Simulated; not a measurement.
Structure: In4AsN3, ordered on the zincblende lattice (Amm2) with 8 atoms a cell, at its r2SCAN minimum. Space group Amm2 (No. 38), orthorhombic; a = 3.680 Å, b = 7.539 Å, c = 10.634 Å in the conventional setting, 18.44 Å³ an atom. N has 4 In at 2.22–2.27 Å; N has 4 In at 2.16–2.30 Å; As has 4 In at 2.50 Å; In has 4 N at 2.27–2.30 Å; In has 3 N at 2.21–2.22 Å and 1 As at 2.50 Å; In has 2 N at 2.16 Å and 2 As at 2.50 Å.

```cif
data_structure
_symmetry_space_group_name_H-M 'Amm2'
_symmetry_Int_Tables_number 38
_cell_length_a 3.6795
_cell_length_b 7.5387
_cell_length_c 10.6340
_cell_angle_alpha 90.000
_cell_angle_beta 90.000
_cell_angle_gamma 90.000
_cell_volume 294.98
loop_
_atom_site_label
_atom_site_type_symbol
_atom_site_symmetry_multiplicity
_atom_site_Wyckoff_symbol
_atom_site_fract_x
_atom_site_fract_y
_atom_site_fract_z
_atom_site_occupancy
N1 N 2 a 0.00000 0.50000 0.50000 1
N2 N 4 e 0.50000 0.74877 0.24964 1
As1 As 2 a 0.00000 0.50000 0.00607 1
In1 In 2 b 0.50000 0.50000 0.37532 1
In2 In 4 d 0.00000 0.77676 0.13618 1
In3 In 2 b 0.50000 0.50000 0.84696 1
```

3 runs of the program on this cell differ in the functional (and in the settings that go with it). Levels are in eV from each run's valence top; v1 is the last filled band, c1 the first empty one.

Run A, mean stress 0.0 GPa (compression positive):
```tsv
point	v2	v1	c1	c2
Γ	-0.97	-0.86	0.14	1.10
Y	-1.91	-0.23	1.18	1.63
C₀	-1.95	-0.17	1.30	1.59
```

Run B, mean stress +3.2 GPa (compression positive):
```tsv
point	v2	v1	c1	c2
Γ	-0.90	-0.79	0.14	0.84
Y	-1.80	-0.23	0.96	1.40
C₀	-1.86	-0.16	1.08	1.35
```

Run C, mean stress -0.8 GPa (compression positive):
```tsv
point	v2	v1	c1	c2
Γ	-1.16	-1.05	0.18	1.49
Y	-2.15	-0.26	1.54	2.06
C₀	-2.20	-0.19	1.68	2.03
```

Question: Match the runs to PBE, r2SCAN, HSE06.

Answer: A is r2SCAN, B is PBE, C is HSE06. In order of the gap: PBE none (overlap 0.45), r2SCAN none (overlap 0.39), HSE06 none (overlap 0.28) eV.

Note: simulated data, non-magnetic, for a generated structure that need not be the stable one.

Spin-orbit coupling is left out, which matters wherever the heavy atoms make up the band edges.

The stress of a hybrid is loosely converged in these runs.

Where bands overlap, v1 and c1 are numbered by the electron count and aren't everywhere filled or empty.

Overlapping bands make a metal at that level, for which these meshes are coarse; small forces, stresses and energy differences are uncertain. A small overlap in a semilocal functional can be an artefact that a hybrid or GW lifts.

The meshes of the hybrids are coarse, so their gaps aren't converged to the digits shown.

Wall time of the runs with 8 atoms in the input: PBE band structure, 24 s on 2 threads; r2SCAN single point, 26 s on 2 threads; PBE relaxation, 62 s on 2 threads; HSE06 single point, 69 s on one NVIDIA H100 GPU, with 2 threads; r2SCAN relaxation, 73 s on 2 threads. They ran on 2 threads of AMD EPYC 7R13 (Zen 3), plus one NVIDIA H100 GPU for one of the runs. Launch command of the longest: `dft run input.yaml --threads 2 --pin off --max-ram 20275MiB --backend cpu --events-out ev --progress --plain --runs-dir out`. Each time covers all that its run computed. The hosts were shared, so the times are rough. The program was a development build.
